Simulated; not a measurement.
The elements of this relaxed trial crystal are hidden behind letters.

```
lattice vectors (Å)
   3.3409    0.0000    0.0000
  -1.6704    2.8933    0.0000
   0.0000    0.0000   18.1988
fractional positions
X 0.3333 0.6667 0.8986
X 0.6667 0.3333 0.3986
X 0.3333 0.6667 0.6014
X 0.6667 0.3333 0.1014
Z 0.0000 0.0000 0.2500
Z 0.0000 0.0000 0.7500
Q 0.3333 0.6667 0.1761
Q 0.6667 0.3333 0.6761
Q 0.3333 0.6667 0.3239
Q 0.6667 0.3333 0.8239
```

All numbers below come from an electronic-structure code, DFT PBE, scalar-relativistic, plane waves, PAW. Cutoff 420 eV, Γ-centred 12×12×2 mesh (10-atom cell), Gaussian smearing of 0.10 eV, no spin polarisation.

* Space group: P6_3/mmc (No. 194)
* Conventional cell: a = 3.341 Å, c = 18.199 Å
* Volume per atom: 17.59 Å³
* Density: 3.76 g/cm³
* Energy over the elements: −1.07 eV/atom
* Gap on the 12×12×2 mesh of the 10-atom cell: 0 eV (a metal)

Energies are uncorrected and count from the elements' standard states at the same level.

Task: X is an s-block element of period 4, Z is a d-block element of period 5 and Q is a p-block element of period 2. Which elements are they?

Result: X = Ca, Z = Zr, Q = N, so the formula is Ca2ZrN2. Density times volume gives a mean mass of 3.76 × 17.59/1.6605 = 39.8 u per atom, and this set has 39.9 u. Around Ca lie 3 N at 2.36 Å, 3 Zr at 3.32 Å and 6 Ca at 3.34 Å; Zr is surrounded by 6 N at 2.35 Å, 6 Ca at 3.32 Å and 6 Zr at 3.34 Å; N has 3 Zr at 2.35 Å, 3 Ca at 2.36 Å and 1 N at 2.69 Å. Other sets within the hints have nearly the same mass, so mass alone doesn't settle it; this one was computed.

The cell is a metal run without spin; a magnetic state may lie lower. A structure relaxed within its symmetry needn't be a true minimum. Another cell of Ca2ZrN2 relaxed alike, in P-3m1, lies 103 meV/atom lower, so this cell isn't the stable form at this level.

Wall times, where recorded: PBE single point (2 runs, 10 atoms), 3.1 to 7.6 s each; PBE cell relaxation (3 runs, 5 to 10 atoms), 15 to 72 s each. They ran on one thread of AMD EPYC 9R45 (Zen 5). Launch command: `dft run input.yaml --threads 1 --pin off --max-ram 2560MiB --backend cpu --events-out ev --progress --plain --runs-dir out`. The times give a sense of scale, and aren't a controlled comparison. The hosts were shared with other jobs. The program was a development build.
